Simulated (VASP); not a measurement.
SrNbO3:

```
Sr Nb O
1.0
     4.06969    0.00000    0.00000
     0.00000    4.06969    0.00000
     0.00000    0.00000    4.06969
Sr Nb O
1 1 3
Direct
  0.50000 0.50000 0.50000
  0.00000 0.00000 0.00000
  0.50000 0.00000 0.00000
  0.00000 0.50000 0.00000
  0.00000 0.00000 0.50000
```

The cell was built by a generator and needn't be a form met in nature.

```yaml
Program: VASP 6.6.1
Task: relaxation of cell and atoms
Functional: r2SCAN
Potentials_or_basis: VASP PAW PBE potentials, release 64 (Sr_sv, Nb_sv, O)
Cutoff: 600 eV
k_mesh: 8 × 8 × 8
Occupations: gaussian, width 0.03 eV
Spin: no spin polarisation
```

At the start: pressure -4.4 GPa; volume 13.48 Å³/atom.

Where does the relaxation end?

Over 3 steps the energy falls by 4.5 meV/atom and the volume is 13.16 Å³/atom (-2.4 %); space group Pm-3m (No. 221, to 0.05 Å).

Step by step:
```
step  energy change (eV)  largest force (eV/Å)  pressure (GPa)  volume (Å³)
   1              0.0000                0.0000           -4.40        67.40
   2              0.0131                0.0000            6.04        63.86
   3             -0.0223                0.0000           -0.08        65.80
```

Final structure:
```yaml
crystal:
  lattice:
    - [4.03724, 0.00000, 0.00000]
    - [0.00000, 4.03724, 0.00000]
    - [0.00000, 0.00000, 4.03724]
  atoms:
    - { symbol: Sr, position: [0.50000, 0.50000, 0.50000] }
    - { symbol: Nb, position: [0.00000, 0.00000, 0.00000] }
    - { symbol: O, position: [0.50000, 0.00000, 0.00000] }
    - { symbol: O, position: [0.00000, 0.50000, 0.00000] }
    - { symbol: O, position: [0.00000, 0.00000, 0.50000] }
```

Caveat: the PAW data sets were made with another functional, which shifts forces and pressure a little; an odd number of electrons without spin polarisation forces a metal; a magnetic or distorted state may lie lower.

Time and hardware: the r2SCAN cell relaxation behind this (5 atoms in its input) took 12 min of wall time on one MPI rank of AMD EPYC 9R45 (Zen 5). Command: `mpirun -np 1 vasp_std > vasp.out`. The host was shared with other jobs.
